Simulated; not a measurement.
# TiCdO3, settings compared

The command:

```bash
dft run input.yaml --threads 1 --pin off --max-ram 2560MiB --backend cpu --events-out ev --progress --plain --runs-dir out
```

The input file (plane waves):

```yaml
crystal:
  lattice:
    - [3.7922828, 0.0, 0.0]
    - [0.0, 3.7922828, 0.0]
    - [0.0, 0.0, 3.7922828]
  atoms:
    - { symbol: Cd, position: [0.0, 0.0, 0.0] }
    - { symbol: Ti, position: [0.5, 0.5, 0.5] }
    - { symbol: O, position: [0.5, 0.5, 0.0] }
    - { symbol: O, position: [0.5, 0.0, 0.5] }
    - { symbol: O, position: [0.0, 0.5, 0.5] }
  symmetry: { tolerance: 0.0003 }
kpoints:
  mp_grid: { grid: [5, 5, 5], shift: [0, 0, 0] }
magnetization:
  spin_polarized: false
scf:
  occupations: { method: methfessel_paxton, width: 0.2025 }
hamiltonian:
  pseudopotentials: { kind: paw }
  xc: pbe
basis:
  ecutwfc: 420
output:
  forces: true
  stress: true
  eigenvalues: true
```

Origin of the cell: a known structure type with other elements, at an estimated volume, so it need not be a known compound.

Output of this run (shortened):

```
Pseudopotentials: kind: paw
Pseudopotential: Cd, paw, valence charge 20, recommended cutoff 420 eV (normal), Cd.paw
Pseudopotential: Ti, paw, valence charge 12, recommended cutoff 420 eV (normal), Ti.paw
Pseudopotential: O, paw, valence charge 6, recommended cutoff 420 eV (normal), O.paw
Functional definition: PBE
  exchange = pbe_x(kappa = kappa, mu = beta*pi^2/3)
  correlation = pbe_c(beta = beta)
Crystal: 5 atoms, lattice volume = 54.538 Å³
Basis set: ecut = 420 eV, 1045 PW (Γ), exchange–correlation on 54×54×54 points (8 copies of the dense FFT grid, shifted against one another)
Bands: 30, of which v1, the nominal top of the filled ones, is band 25 counted from 1 (24 counted from 0)
Symmetry: 48 space group operations
Space group: Pm-3m (ITA 221), of the structure as read, at distance tolerance 1.1e-3 Å
[… 7 lines left out …]
Initial density: superposition of atomic densities (neutral atoms: chi_scale 0, normalization atom), corrected by the library's trained network
Functional: x = pbe(κ = 0.804, μ = 0.219515), c = pbe(β = 0.066725)
SCF iter   1: F=—  HF=-12459.180895 eV  Δρ=4.61e-3  dr2=1.67e-2
SCF iter   2: F=—  HF=-12459.178407 eV  S|Δr|=    0.00e0  Δρ=1.99e-3  dr2=5.36e-3
SCF iter   3: F=—  HF=-12459.176893 eV  S|Δr|=    0.00e0  Δρ=7.09e-4  dr2=7.58e-4
SCF iter   4: F=—  HF=-12459.176631 eV  S|Δr|=    0.00e0  Δρ=1.51e-4  dr2=7.76e-6
SCF iter   5: F=—  HF=-12459.176172 eV  S|Δr|=    0.00e0  Δρ=4.66e-5  dr2=6.42e-7
SCF iter   6: F=-12459.176172 eV  HF=-12459.176172 eV  S|Δr|=    0.00e0  Δρ=1.52e-5  dr2=6.00e-8
SCF 1 converged in 6 iterations: F = -12459.176172 eV  dr2 = 6.00e-8
SCF converged after 6 iterations
Stability not checked: this state was not tested for a lower state beside it, because cold or Methfessel-Paxton smearing, or corrected tetrahedra, fill the levels in a way that the test cannot read (fill_not_monotonic; […]
Free energy (F): -12459.176172 eV
Harris-Foulkes:  -12459.176172 eV  (|F-HF|=1.74e-8)
Internal energy: -12459.182267 eV  (E = F + TS)
E sigma→0 (E₀):  -12459.177696 eV
Entropy (-TS):   0.006095 eV (1.219 meV/atom)
Fermi energy:    11.791223 eV
--- Per-component energies (eV) ---
  E_band       = -519.851644
  E_kinetic    = 1309.838921
  E_local      = -4418.939720  (includes V_loc(G=0)·N_el)
  E_nonlocal   = 183.046329
  E_hartree    = 1927.202908
  E_xc         = -497.479977
  E_vxc        = -628.666793  (∫ρ·V_xc dr)
  E_paw        = -5606.053955  (= ΣΔE_a)
  E_vpaw       = -819.539015  (= ΣTr[D̂ρ^β])
  E_aug_tail   = 0.007525  (compensation charges beyond the density's cutoff)
  E_ewald      = -5356.804297
  E_smearing   = 0.006095  (= −TS)
  Σ components = -12459.176172   (vs F -12459.176172, Δ=0.00e0)
--- Forces (eV/Å), atoms counted from 1 ---
  atom   1  Cd    -0.000000    -0.000000    -0.000000
  atom   2  Ti    -0.000000    -0.000000    -0.000000
  atom   3  O     -0.000000    -0.000000    -0.000000
  atom   4  O      0.000000    -0.000000    -0.000000
  atom   5  O      0.000000     0.000000    -0.000000
  max |Σ_I F_I| component: 0.0 eV/Å
--- Stress (GPa, compression-positive) ---
       14.565321       0.000000      -0.000000
        0.000000      14.565321       0.000000
       -0.000000       0.000000      14.565321
  P = ⅓ Tr σ = 14.5653 GPa (145.653 kbar)
```

The same input was run again with these changes:

1. `scf.n_extra_bands` default → 1
2. `kpoints.mp_grid.grid` [5, 5, 5] → [3, 3, 3]; `crystal.symmetry` { tolerance: 0.0003 } → { detect: false }
3. `scf.lower_state_search` default → "off"; `kpoints.mp_grid.shift` [0, 0, 0] → [0.5, 0.5, 0.5]
4. `scf.lower_state_search` default → light

```tsv
run	end	SCF iterations	P (GPa)	max force component (eV/Å)	gap on mesh (eV)	moment (μB)	ΔE(σ→0) (meV/atom)
base	converged	6	14.57	0.000	–	–	0
1	converged	7	14.57	0.000	–	–	0.00
2	converged	6	14.85	0.000	–	–	24.70
3	converged	6	14.58	0.000	1.14	–	-2.50
4	converged	6	14.57	0.000	–	–	0.00
```

Energies are compared only where functional, datasets, charge and starting cell are the same.

Not properties of the system: run 2 (too coarse or loose: `kpoints.mp_grid.grid` = [3, 3, 3]).

Caveats of the base run: no moments, though an odd count or open d shells may carry them; the k mesh is coarse if the cell is a metal; wide smearing.

The base run took 1 s on 1 thread of Arm Neoverse V2, with other jobs on the host, peak memory 0.3 GiB, from the program's own first density.
